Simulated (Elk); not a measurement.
## An alchemical path at a fixed count of electrons

In a virtual crystal each site holds one averaged atom with a fractional nuclear charge, a model of a random alloy or of doping without local disorder.

The cell is held:

```
cell (Å)
  3.1150 0.0000 0.0000
  0.0000 3.1150 0.0000
  0.0000 0.0000 3.1150
atom  nuclear charge  fractional position
  1  44.64  0.0000 0.0000 0.0000
  2  40.36  0.5000 0.5000 0.5000
```

The cell is a prototype at a set volume, not relaxed; it needn't be the stable phase.

All numbers are PBEsol results (scalar-relativistic) from Elk 11.2.3 (with local patches), with a Γ-centred 11×11×11 k mesh, Fermi–Dirac smearing of 0.054 eV, R·Kmax = 7.5, lmax = 8, sphere radii Z=44.64 2.40, Z=40.36 2.40 bohr, no spin polarisation. Methods: all-electron APW+lo with Dirac cores.

Elk's basis wasn't converged run by run.

Atoms 1, 2 change charge, one up and one down. A fractional atom takes the basis of the next heavier element. N(EF) comes from the interpolated density of states, gaps from the mesh and a band path.

| charges | gap (eV) | N(EF), interpolated DOS (states/eV/atom) | sphere electrons − Z, atom 1 | interstitial electrons |
| --- | --- | --- | --- | --- |
| 43.64 (Tc–Ru), 41.36 (Nb–Mo) | 0.00 | 1.30 | -1.615 | ? |
| 44.14 (Ru–Rh), 40.86 (Zr–Nb) | 0.00 | 1.40 | -1.455 | 3.724 |
| 44.64 (Ru–Rh), 40.36 (Zr–Nb) | 0.00 | 1.06 | -1.305 | 3.602 |

(1) Give the missing entry: row "43.64 (Tc–Ru), 41.36 (Nb–Mo)", column "interstitial electrons".

Answers

(1) 3.817.

Cost: 3 timed runs behind this (inputs of 2 atoms) needed 38 to 42 s of wall time each, on one thread of Arm Neoverse N1. Launch command: `OMP_NUM_THREADS=1 elk`. The hosts were shared, so the times are rough.
